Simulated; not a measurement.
The elements of this relaxed trial crystal are hidden behind letters.

```
lattice vectors (Å)
   5.3706    0.0000    0.0000
   0.0000    5.3706    0.0000
   0.0000    0.0000    5.3706
fractional positions
X 0.5000 0.0000 0.5000
X 0.5000 0.5000 0.0000
X 0.0000 0.5000 0.5000
Z 0.7479 0.2521 0.7479
Z 0.2521 0.2521 0.2521
Z 0.7479 0.7479 0.2521
Z 0.2521 0.7479 0.7479
Z 0.2521 0.7479 0.2521
Z 0.7479 0.7479 0.7479
Z 0.2521 0.2521 0.7479
Z 0.7479 0.2521 0.2521
Q 0.0000 0.0000 0.0000
```

The calculation used an electronic-structure code, DFT PBE, scalar-relativistic, plane waves, PAW. Settings of the last relaxation (12-atom cell): 420 eV, 8×8×8 k points, Gaussian smearing of 0.10 eV, no spin polarisation.

```
Space group                               : Pm-3m (No. 221)
Conventional cell                         : a = 5.371 Å
Volume per atom                           : 12.91 Å³
Density                                   : 4.93 g/cm³
Formation energy                          : −0.46 eV/atom
Gap on the 8×8×8 mesh of the 12-atom cell : 0 eV (a metal)
```

Energies are uncorrected and count from the elements' standard states at the same level.

Task: X is a d-block element of period 4, Z is a p-block element of period 3 and Q is a d-block element of period 4. Which elements are they?

Result: X = Co, Z = Si, Q = Ni, so the formula is Co3Si8Ni. Density times volume gives a mean mass of 4.93 × 12.91/1.6605 = 38.3 u per atom, and this set has 38.3 u. Co is surrounded by 8 Si at 2.32 Å; Si is surrounded by 3 Co at 2.32 Å, 1 Ni at 2.35 Å and 6 Si at 2.66–2.71 Å; around Ni lie 8 Si at 2.35 Å. Other sets within the hints have nearly the same mass, so mass alone doesn't settle it; this one was computed.

Trial moments died out on the coarse mesh, so the last step has no spin; another magnetic start might hold. A structure relaxed within its symmetry needn't be a true minimum.

Wall-clock times with 12 atoms in the input, where recorded: PBE single point, 34 s; PBE cell relaxation (2 runs), 2.2 to 2.3 min each. They ran on one thread of AMD EPYC 7R43 (Zen 3). Launch command: `dft run input.yaml --threads 1 --pin off --max-ram 2560MiB --backend cpu --events-out ev --progress --plain --runs-dir out`. Each time covers all that its run computed. The hosts were shared, so the times are rough. The program was a development build.
